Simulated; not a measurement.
An input:

```yaml
crystal:
  lattice:
    - [5.1607381632, 0.0, 0.0]
    - [0.0, 5.1607381632, 0.0]
    - [0.0, 0.0, 5.1607381632]
  atoms:
    - { symbol: Al, position: [1.0, 1.0, 0.0] }
    - { symbol: Al, position: [0.5, 0.5, 0.5] }
    - { symbol: Al, position: [0.25, 1.0, 0.5] }
    - { symbol: Al, position: [0.75, 1.0, 0.5] }
    - { symbol: Al, position: [0.5, 0.25, 0.0] }
    - { symbol: Al, position: [0.5, 0.75, 0.0] }
    - { symbol: Al, position: [0.0, 0.5, 0.25] }
    - { symbol: Al, position: [0.0, 0.5, 0.75] }
hamiltonian:
  xc: revpbe
  pseudopotentials:
    kind: paw
    paw:
      Al: "pseudopotentials/Al.paw"
basis:
  ecutwfc: 420
  fft_grid_basis: typed
kpoints:
  mp_grid: { grid: [7, 7, 7], shift: [0, 0, 0] }
magnetization:
  spin_polarized: false
scf:
  occupations: { method: fermi_dirac, width: 0.1 }
```

and its output:

```
Engine: dft, aarch64-unknown-linux-gnu
Pseudopotentials: kind: paw
Pseudopotential: Al, paw, valence charge 3, recommended cutoff 420 eV (normal) 
Functional definition: revPBE
  parameter kappa = 1.245
  parameter beta = 0.06672455060314922
  exchange = pbe_x(kappa = kappa, mu = beta*pi^2/3)
  correlation = pbe_c(beta = beta)
Crystal: 8 atoms, lattice volume = 137.447 Å³
Basis set: ecut = 420 eV, 2721 PW (Γ)
Bands: 20, of which v1, the nominal top of the filled ones, is band 12 counted from 1 (11 counted from 0)
Symmetry: 48 space group operations
Space group: Pm-3n (ITA 223), of the structure as read, at distance tolerance 5.2e-5 Å
k-points: 20 of 343
Non-local potential: Al, projectors of the file, l = 0: 2, l = 1: 2, l = 2: 1
PAW form: soft (Blöchl's): semilocal exchange-correlation on the pseudo side does not see the compensation charge
PAW frozen core: Al, regenerated for the run's functional, and the local potential with it (the file was generated under x = pbe(κ = 0.804, μ = 0.2195149727645171), c = pbe(β = 0.06672455060314922))
PAW one-centre angular grid: Al, 110 points (default); XC on 64 Gauss nodes
Initial density: superposition of atomic densities (neutral atoms: chi_scale 0, normalization atom), corrected by the library's trained network
Initial wavefunctions: pseudopotential atomic-orbital guess
Functional: x = revpbe(κ = 1.245, μ = 0.2195149727645171), c = pbe(β = 0.06672455060314922)
SCF iter   1: F=—  HF=-4316.433449 eV  |F-HF|=—  |Δ(HF+E_count)|=         —  Δρ=2.17e-3  dr2=6.85e-3  ethr=1.77e-3  ⟨swp⟩=6.0  Hψ=2297  notcnv=0
SCF iter   2: F=—  HF=-4316.432657 eV  |F-HF|=—  |Δ(HF+E_count)|=   7.92e-4  Δρ=1.39e-3  dr2=2.88e-3  ethr=2.85e-5  ⟨swp⟩=1.1  Hψ=567  notcnv=0
SCF iter   3: F=—  HF=-4316.431887 eV  |F-HF|=—  |Δ(HF+E_count)|=   7.70e-4  Δρ=1.02e-4  dr2=1.48e-5  ethr=1.20e-5  ⟨swp⟩=1.0  Hψ=399  notcnv=0
SCF iter   4: F=—  HF=-4316.431878 eV  |F-HF|=—  |Δ(HF+E_count)|=   9.11e-6  Δρ=1.75e-5  dr2=5.07e-7  ethr=6.18e-8  ⟨swp⟩=2.5  Hψ=625  notcnv=0
iter 5 did not close the SCF: its close was put off for the readings that it lacked (scf_convergence_deferred on its scf_iter line)
SCF iter   5: F=-4316.431877 eV  HF=-4316.431877 eV  |F-HF|=9.65e-9  |Δ(HF+E_count)|=   3.58e-7  Δρ=4.72e-6  dr2=2.76e-8  ethr=2.11e-9  ⟨swp⟩=2.0  Hψ=652  notcnv=0
SCF iter   6: F=-4316.431877 eV  HF=-4316.431877 eV  |F-HF|=1.82e-12  |Δ(HF+E_count)|=   4.68e-9  Δρ=4.08e-7  dr2=1.74e-10  ethr=1.15e-10  ⟨swp⟩=1.0  Hψ=1143  notcnv=0
SCF 1 converged in 6 iterations: F = -4316.431877 eV  dr2 = 1.74e-10
SCF converged after 6 iterations
Free energy (F): -4316.431877 eV
Harris-Foulkes:  -4316.431877 eV  (|F-HF|=1.82e-12)
Internal energy: -4316.326492 eV  (E = F + TS)
E sigma→0 (E₀):  -4316.379185 eV
Entropy (-TS):   -0.105385 eV (-13.173 meV/atom)
Fermi energy:    7.632052 eV
--- Per-component energies (eV) ---
  E_band       = 78.863766
  E_kinetic    = 178.229729
  E_local      = 73.421472  (includes V_loc(G=0)·N_el)
  E_nonlocal   = 80.660886
  E_hartree    = 1.314546
  E_xc         = -316.706428
  E_vxc        = -228.605077  (∫ρ·V_xc dr)
  E_paw        = -3754.202975  (= ΣΔE_a)
  E_vpaw       = -27.472343  (= ΣTr[D̂ρ^β])
  E_aug_tail   = -0.000013  (compensation charges beyond the density's cutoff)
  E_ewald      = -578.928821
  E_core_change = -0.114888  (= ΣΔE_core)
  E_smearing   = -0.105385  (= −TS)
  E_closure    = 0.000000  (closes the sum)
  Σ components = -4316.431877   (vs F -4316.431877, Δ=0.00e0)
```

Command:

```sh
dft run input.yaml --threads 4 --pin off --max-ram 8192MiB --backend cpu --events-out ev --progress --plain --runs-dir out
```

On 4 threads of Arm Neoverse V1 (shared host) this took about 0.85 s of wall time and 2.9 s of CPU time, with 0.38 GiB at the peak.
